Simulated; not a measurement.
Method: DFT PBE, scalar-relativistic, plane waves, PAW. All cells share a 420 eV cutoff and Γ-centred k meshes spaced about 0.3 Å⁻¹ or finer (0.25 for metals, 2π included). No spin polarisation.

Structures of BaYb2NbRh3, relaxed with PBE:

A.

```
Ba Yb Nb Rh
1.0
     2.84218    1.64094    5.52133
    -2.84218    1.64094    5.52133
     0.00000   -3.28187    5.52133
Ba Yb Nb Rh
1 2 1 3
Direct
  0.50000 0.50000 0.50000
  0.79675 0.79675 0.79675
  0.20325 0.20325 0.20325
  0.00000 0.00000 0.00000
  0.50000 0.50000 0.00000
  0.00000 0.50000 0.50000
  0.50000 0.00000 0.50000
```

B.

```
Ba Yb Nb Rh
1.0
     5.59295    0.00000    0.00000
     0.00000    5.59295    0.00000
     0.00000    0.00000    5.42342
Ba Yb Nb Rh
1 2 1 3
Direct
  0.00000 0.00000 0.00000
  0.00000 0.50000 0.50000
  0.50000 0.00000 0.50000
  0.50000 0.50000 0.00000
  0.00000 0.50000 0.00000
  0.50000 0.00000 0.00000
  0.50000 0.50000 0.50000
```

With PBE the energies per atom relative to A are: B +33 meV.

Question: What do the differences become with r2SCAN (500 eV) at these PBE geometries?

Answer: The order stays A < B.

```tsv
cell	group	coarse PBE screen (meV/atom, to 10)	PBE, fine mesh (meV/atom)	r2SCAN at the PBE cell (meV/atom)	r2SCAN pressure (GPa)	gap PBE (eV)	gap r2SCAN (eV)
A	R-3m	0	0	0	-2.1	0.00	0.00
B	P4/mmm	20	33	20	-1.9	0.00	0.00
```

Energies count from A, gaps are read on the mesh, and pressure is positive in compression.

The 4f shell of Yb is treated without a Hubbard U. Trial moments fell under 0.15 μB along the way in P4/mmm; another start might hold them. Cells relaxed within their symmetry can be saddle points.

Wall times with 7 atoms in the input, where recorded: r2SCAN single point (2 runs), 63 s to 1.7 min each; PBE single point, 1.9 min; PBE cell relaxation (2 runs), 93 s to 3.7 min each. They ran on one thread of Arm Neoverse V2. Launch command: `dft run input.yaml --threads 1 --pin off --max-ram 2560MiB --backend cpu --events-out ev --progress --plain --runs-dir out`. The times give a sense of scale, and aren't a controlled comparison. The hosts were shared, and the program was a development build.
